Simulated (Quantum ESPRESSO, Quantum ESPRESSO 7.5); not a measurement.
**InP, zinc blende or diamond type, strained in the (001) plane, stepped through biaxial strain in the plane**

What law, if any, do the results for InP, zinc blende or diamond type, strained in the (001) plane follow against biaxial strain in the plane?

Main program and level: Quantum ESPRESSO 7.5; plane-wave DFT, PBE, GBRV ultrasoft pseudopotentials.

**1. The starting structure**

It takes space group F-43m (No. 216, cubic). The conventional cell has a = 5.960 Å, b = 5.960 Å, c = 5.960 Å, α = 90.00°, β = 90.00°, γ = 90.00°. In has 4 P at 2.58 Å nearest. Nearest to P lie 4 In at 2.58 Å. Farther neighbours are not listed.

Set-up: The cubic cell is relaxed first; each member is held at its strain in the plane while the axis along [001] relaxes. pwcond (ikind = 0) gives the complex bands along [001] at three points across. Fixed occupations.

Members -2, -1, 0, 1 and 2 took the same steps and show in the table alone.

**2. Relaxing cell and ions of the reference**

The bulk crystal is relaxed in cell and atoms; the members are built on its lattice constants.

The input, ref.vc.in:

```
&control
  prefix = 'ref.vc'
  outdir = './out'
  pseudo_dir = './pseudo'
  nstep = 40
  forc_conv_thr = 0.001
  calculation = 'vc-relax'
/
&system
  ibrav = 0
  nat = 4
  ntyp = 2
  ecutwfc = 50
  ecutrho = 250
  occupations = 'fixed'
/
&electrons
  conv_thr = 1e-10
  mixing_beta = 0.6
  electron_maxstep = 120
/
&ions
/
&cell
  press_conv_thr = 0.2
/
ATOMIC_SPECIES
  In  114.8180  in_pbe_v1.4.uspp.F.UPF
  P   30.9738  p_pbe_v1.5.uspp.F.UPF
CELL_PARAMETERS angstrom
  4.21435641587182 0.00000000000000 0.00000000000000
  0.00000000000000 4.21435641587182 0.00000000000000
  0.00000000000000 0.00000000000000 5.96000000000000
ATOMIC_POSITIONS crystal
  In  0.000000000000 0.000000000000 0.000000000000
  P   0.500000000000 0.000000000000 0.250000000000
  In  0.500000000000 0.500000000000 0.500000000000
  P   0.000000000000 0.500000000000 0.750000000000
K_POINTS automatic
  6 6 6 0 0 0
```

The run is started by

```bash
OMP_NUM_THREADS=1 mpirun -n 4 pw.x -nk 4 -in ref.vc.in > ref.vc.out
```

The program printed:

```text
Program PWSCF v.7.5 starts
[citation notice left out]

     Parallel version (MPI & OpenMP), running on       4 processor cores
     Number of MPI processes:                 4
     Threads/MPI process:                     1

     MPI processes distributed on     1 nodes
[...]
Current dimensions of program PWSCF are:
     Max number of different atomic species (ntypx) = 10
     Max number of k-points (npk) =  40000
     Max angular momentum in pseudopotentials (lmaxx) =  4
     Found identity + ( -0.5000 -0.5000 -0.5000) symmetry
     This is a supercell, fractional translations are disabled
     Message from routine setup:
     using ibrav=0 with symmetry is DISCOURAGED, use correct ibrav instead

     K-points division:     npool     =       4
     Subspace diagonalization in iterative solution of the eigenvalue problem:
     a serial algorithm will be used

     G-vector sticks info
     --------------------
     sticks:   dense  smooth     PW     G-vecs:    dense   smooth      PW
     Sum        1265    1005    293                47697    34007    5511

     Using Slab Decomposition

     bravais-lattice index     =            0
     lattice parameter (alat)  =       7.9640  a.u.
     unit-cell volume          =     714.3407 (a.u.)^3
     number of atoms/cell      =            4
     number of atomic types    =            2
     number of electrons       =        36.00
     number of Kohn-Sham states=           18
     kinetic-energy cutoff     =      50.0000  Ry
     charge density cutoff     =     250.0000  Ry
     scf convergence threshold =      1.0E-10
     mixing beta               =       0.6000
     number of iterations used =            8  plain     mixing
     energy convergence thresh.=      1.0E-04
     force convergence thresh. =      1.0E-03
     press convergence thresh. =      2.0E-01
     Exchange-correlation=  SLA  PW   PBX  PBC
                           (   1   4   3   4   0   0   0)
     nstep                     =           40

     celldm(1)=   7.963979  celldm(2)=   0.000000  celldm(3)=   0.000000
     celldm(4)=   0.000000  celldm(5)=   0.000000  celldm(6)=   0.000000

     crystal axes: (cart. coord. in units of alat)
               a(1) = (   1.000000   0.000000   0.000000 )
               a(2) = (   0.000000   1.000000   0.000000 )
               a(3) = (   0.000000   0.000000   1.414214 )

     reciprocal axes: (cart. coord. in units 2 pi/alat)
               b(1) = (  1.000000  0.000000  0.000000 )
               b(2) = (  0.000000  1.000000  0.000000 )
               b(3) = (  0.000000  0.000000  0.707107 )

     PseudoPot. # 1 for In read from file:
     ./pseudo/in_pbe_v1.4.uspp.F.UPF
     Pseudo is Ultrasoft + core correction, Zval = 13.0
     Generated by new atomic code, or converted to UPF format
     Using radial grid of  889 points,  6 beta functions with:
                l(1) =   0
                l(2) =   0
                l(3) =   1
                l(4) =   1
                l(5) =   2
                l(6) =   2
     Q(r) pseudized with  6 coefficients,  rinner =    1.400   1.400   1.400
                                                       1.400   1.400

     PseudoPot. # 2 for P  read from file:
     ./pseudo/p_pbe_v1.5.uspp.F.UPF
     Pseudo is Ultrasoft + core correction, Zval =  5.0
     Generated by new atomic code, or converted to UPF format
     Using radial grid of  903 points,  6 beta functions with:
                l(1) =   0
                l(2) =   0
                l(3) =   1
                l(4) =   1
                l(5) =   2
                l(6) =   2
     Q(r) pseudized with  8 coefficients,  rinner =    1.300   1.300   1.300
                                                       1.300   1.300

     atomic species   valence    mass     pseudopotential
     In               13.00   114.81800     In( 1.00)
     P                 5.00    30.97380     P ( 1.00)

      8 Sym. Ops. (no inversion) found

   Cartesian axes

     site n.     atom                  positions (alat units)
         1        In     tau(   1) = (   0.0000000   0.0000000   0.0000000  )
         2        P      tau(   2) = (   0.5000000   0.0000000   0.3535534  )
         3        In     tau(   3) = (   0.5000000   0.5000000   0.7071068  )
         4        P      tau(   4) = (   0.0000000   0.5000000   1.0606602  )

     number of k points=    40
                       cart. coord. in units 2pi/alat
        k(    1) = (   0.0000000   0.0000000   0.0000000), wk =   0.0092593
        k(    2) = (   0.0000000   0.0000000   0.1178511), wk =   0.0185185
        k(    3) = (   0.0000000   0.0000000   0.2357023), wk =   0.0185185
        k(    4) = (   0.0000000   0.0000000  -0.3535534), wk =   0.0092593
        k(    5) = (   0.0000000   0.1666667   0.0000000), wk =   0.0370370
        k(    6) = (   0.0000000   0.1666667   0.1178511), wk =   0.0740741
        k(    7) = (   0.0000000   0.1666667   0.2357023), wk =   0.0740741
        k(    8) = (   0.0000000   0.1666667  -0.3535534), wk =   0.0370370
        k(    9) = (   0.0000000   0.3333333   0.0000000), wk =   0.0370370
        k(   10) = (   0.0000000   0.3333333   0.1178511), wk =   0.0740741
[...]
k(   40) = (  -0.5000000  -0.5000000  -0.3535534), wk =   0.0092593

     Dense  grid:    47697 G-vectors     FFT dimensions: (  45,  45,  60)

     Smooth grid:    34007 G-vectors     FFT dimensions: (  36,  36,  54)

     Estimated max dynamical RAM per process >      89.02 MB

     Estimated total dynamical RAM >     321.15 MB

     Initial potential from superposition of free atoms

     starting charge      32.9997, renormalised to      36.0000
     Starting wfcs are   26 randomized atomic wfcs

     total cpu time spent up to now is        1.2 secs

     per-process dynamical memory:    71.5 Mb

     Self-consistent Calculation

     iteration #  1     ecut=    50.00 Ry     beta= 0.60
     Davidson diagonalization with overlap
     ethr =  1.00E-02,  avg # of iterations =  2.0

     total cpu time spent up to now is        2.4 secs

     total energy              =    -295.96798992 Ry
     estimated scf accuracy    <       4.87973881 Ry

     iteration #  2     ecut=    50.00 Ry     beta= 0.60
[...]
total energy              =    -297.86057679 Ry
     estimated scf accuracy    <       1.19253795 Ry

     iteration #  3     ecut=    50.00 Ry     beta= 0.60
[...]
total energy              =    -298.05276509 Ry
     estimated scf accuracy    <       0.02468071 Ry

[...]
number of scf cycles    =   2
     number of bfgs steps    =   1

     enthalpy           old  =    -298.0643103388 Ry
     enthalpy           new  =    -298.0643152625 Ry

     CASE: enthalpy          _new < enthalpy          _old

     new trust radius        =       0.0027765411 bohr
     new conv_thr            =            1.0E-12 Ry

     new unit-cell volume =    713.06906 a.u.^3 (   105.66593 Ang^3 )
     density =      4.58223 g/cm^3

CELL_PARAMETERS (angstrom)
   4.212427479   0.000000000   0.000000000
   0.000000000   4.212427479   0.000000000
   0.000000000   0.000000000   5.954840250

ATOMIC_POSITIONS (crystal)
In               0.0000000000        0.0000000000        0.0000000000
P                0.5000000000       -0.0000000000        0.2499999704
In               0.5000000000        0.5000000000        0.5000000000
P                0.0000000000        0.5000000000        0.7500000296

[...]
NEW-OLD atomic charge density approx. for the potential
     New effective cutoffs (rho, wfc):  250.33   50.07

     total cpu time spent up to now is       28.5 secs

     per-process dynamical memory:   102.2 Mb

     Self-consistent Calculation

     iteration #  1     ecut=    50.00 Ry     beta= 0.60
     Davidson diagonalization with overlap
     ethr =  1.00E-06,  avg # of iterations =  2.0

     Threshold (ethr) on eigenvalues was too large:
     Diagonalizing with lowered threshold

     Davidson diagonalization with overlap
     ethr =  6.82E-10,  avg # of iterations =  5.1

     total cpu time spent up to now is       31.0 secs

     total energy              =    -298.06431931 Ry
     estimated scf accuracy    <       0.00000030 Ry

[...]
iteration #  8     ecut=    50.00 Ry     beta= 0.60
[...]
End of self-consistent calculation

[...]
highest occupied level (ev):     6.3925

!    total energy              =    -298.06431942 Ry
     estimated scf accuracy    <          3.1E-14 Ry

     The total energy is the sum of the following terms:
     one-electron contribution =    -115.85992198 Ry
     hartree contribution      =      81.77019257 Ry
     xc contribution           =     -87.40959047 Ry
     ewald contribution        =    -176.56499954 Ry

     convergence has been achieved in   8 iterations

     Forces acting on atoms (cartesian axes, Ry/au):

     atom    1 type  1   force =     0.00000000    0.00000000    0.00000000
     atom    2 type  2   force =     0.00000000    0.00000000   -0.00000011
     atom    3 type  1   force =     0.00000000    0.00000000    0.00000000
     atom    4 type  2   force =     0.00000000    0.00000000    0.00000011

     Total force =     0.000000     Total SCF correction =     0.000000

     Computing stress (Cartesian axis) and pressure

          total   stress  (Ry/bohr**3)                   (kbar)     P=       -0.39
  -0.00000112  -0.00000000   0.00000000           -0.16       -0.00        0.00
  -0.00000000  -0.00000112   0.00000000           -0.00       -0.16        0.00
   0.00000000   0.00000000  -0.00000572            0.00        0.00       -0.84

     Energy error            =      4.2E-06 Ry
     Gradient error          =      1.1E-07 Ry/Bohr
     Cell gradient error     =      8.4E-01 kbar

     number of scf cycles    =   3
     number of bfgs steps    =   2

     enthalpy           old  =    -298.0643152625 Ry
     enthalpy           new  =    -298.0643194184 Ry

     CASE: enthalpy          _new < enthalpy          _old

     new trust radius        =       0.0024906733 bohr
     new conv_thr            =            1.0E-12 Ry

     new unit-cell volume =    712.51369 a.u.^3 (   105.58364 Ang^3 )
     density =      4.58580 g/cm^3

CELL_PARAMETERS (angstrom)
   4.211768962  -0.000000000   0.000000000
  -0.000000000   4.211768962   0.000000000
   0.000000000   0.000000000   5.952063152

ATOMIC_POSITIONS (crystal)
In               0.0000000000        0.0000000000        0.0000000000
P                0.5000000000        0.0000000000        0.2499999395
In               0.5000000000        0.5000000000        0.5000000000
P                0.0000000000        0.5000000000        0.7500000605

[...]
NEW-OLD atomic charge density approx. for the potential
     New effective cutoffs (rho, wfc):  250.54   50.12

     total cpu time spent up to now is       40.0 secs

     per-process dynamical memory:   102.2 Mb

[...]
!    total energy              =    -298.06432060 Ry
[...]
Total force =     0.000000     Total SCF correction =     0.000000
[...]
number of bfgs steps    =   3
[...]
new trust radius        =       0.0006133528 bohr
[...]
!    total energy              =    -298.06432080 Ry
[...]
Total force =     0.000000     Total SCF correction =     0.000000
[...]
number of bfgs steps    =   4
[...]
WARNING: bfgs curvature condition failed, Theta= 0.977
     new trust radius        =       0.0006747439 bohr
[...]
!    total energy              =    -298.06432105 Ry
[...]
Total force =     0.000000     Total SCF correction =     0.000000
[...]
number of bfgs steps    =   5
[...]
new trust radius        =       0.0010122373 bohr
[...]
!    total energy              =    -298.06432141 Ry
[...]
Total force =     0.000000     Total SCF correction =     0.000000
[...]
number of bfgs steps    =   6
[...]
new trust radius        =       0.0015186745 bohr
[...]
Self-consistent Calculation

     iteration #  1     ecut=    50.00 Ry     beta= 0.60
     Davidson diagonalization with overlap
     ethr =  1.00E-06,  avg # of iterations =  2.0

     Threshold (ethr) on eigenvalues was too large:
     Diagonalizing with lowered threshold

     Davidson diagonalization with overlap
     ethr =  3.15E-11,  avg # of iterations =  6.4

     total cpu time spent up to now is       76.7 secs

     total energy              =    -298.06432170 Ry
     estimated scf accuracy    <       0.00000002 Ry

[...]
iteration #  6     ecut=    50.00 Ry     beta= 0.60
[...]
End of self-consistent calculation

          k = 0.0000 0.0000 0.0000 (  4209 PWs)   bands (ev):

    -7.8611  -7.7051  -7.7051  -7.7041  -7.6186  -7.6165  -7.6165  -7.5767
    -7.5758  -7.5459  -4.8121  -2.6302   0.8499   4.2219   4.2219   6.3982
     6.3982   6.4054

          k = 0.0000 0.0000 0.1181 (  4237 PWs)   bands (ev):

    -7.8521  -7.7167  -7.6994  -7.6994  -7.6227  -7.6227  -7.6154  -7.5789
    -7.5738  -7.5479  -4.7130  -2.8823   1.2049   4.3241   4.3241   5.4008
     6.1644   6.1644

          k = 0.0000 0.0000 0.2362 (  4250 PWs)   bands (ev):

    -7.8267  -7.7491  -7.6837  -7.6837  -7.6394  -7.6394  -7.6068  -7.5855
    -7.5683  -7.5534  -4.4250  -3.4202   2.0468   4.2326   4.6214   4.6214
     5.6423   5.6423

          k = 0.0000 0.0000-0.3543 (  4282 PWs)   bands (ev):

    -7.7896  -7.7896  -7.6618  -7.6618  -7.6618  -7.6618  -7.5958  -7.5958
    -7.5609  -7.5609  -3.9757  -3.9757   3.0982   3.0982   5.0825   5.0825
     5.0825   5.0825

          k =-0.0000 0.1667 0.0000 (  4262 PWs)   bands (ev):

    -7.8489  -7.7242  -7.6989  -7.6940  -7.6315  -7.6222  -7.6076  -7.5776
    -7.5747  -7.5519  -4.6166  -2.6155   0.9108   3.6262   4.3857   4.7658
     5.9229   6.3039

          k =-0.0000 0.1667 0.1181 (  4250 PWs)   bands (ev):

    -7.8412  -7.7306  -7.6945  -7.6939  -7.6364  -7.6285  -7.6052  -7.5762
    -7.5753  -7.5526  -4.5218  -2.8300   1.1671   3.7954   4.2347   4.4805
     6.1147   6.1212

[...]
highest occupied level (ev):     6.4054

!    total energy              =
[key lines of the parts left out:]
total energy              =    -298.06432171 Ry
convergence has been achieved in   5 iterations
```

Elapsed: 1.8 min, on 4 MPI ranks of Arm Neoverse V2, shared host; peak memory 0.49 GiB; 7.2 min of CPU time.

Relaxation path:

```csv
step,energy less that of the first step (eV),largest force (eV/Å),volume (Å³)
1,0.0000,0.0000,105.85
2,-0.0001,0.0000,105.78
3,-0.0001,0.0000,105.67
4,-0.0001,0.0000,105.58
5,-0.0001,0.0000,105.58
6,-0.0001,0.0000,105.58
7,-0.0001,0.0000,105.58
8,-0.0002,0.0000,105.59
9,-0.0001,0.0000,105.59
```

```csv
cell as run,before,after,change
a (Å),4.214,4.213,-0.0 %
b (Å),4.214,4.213,-0.0 %
c (Å),5.960,5.948,-0.2 %
volume (Å³/atom),26.46,26.40,-0.2 %
```

 The last row is no step: it is a fresh SCF in the final cell with a new plane-wave basis, +0 meV from the row before.

Numbers from this step:

* free energy: -4055.3717 eV
* valence top, on the run's zero: 6.405 eV

(Part 1 of 6 ends here.)

[Logs are printed without paths, hosts, clocks, repeated set-up lines and the standing remarks that a program may print on its own settings, such as how far it seeks lower states.]

[Hosts, paths, dates, database ids (printed as entryN), source tags and the programs' standing remarks are cut or masked in the printed files.]

[Maps of the electrostatic potential energy from the unnamed code leave out the sawtooth potential of an applied field or a dipole correction, so their vacuum need not be flat; planar profiles and work functions include it.]
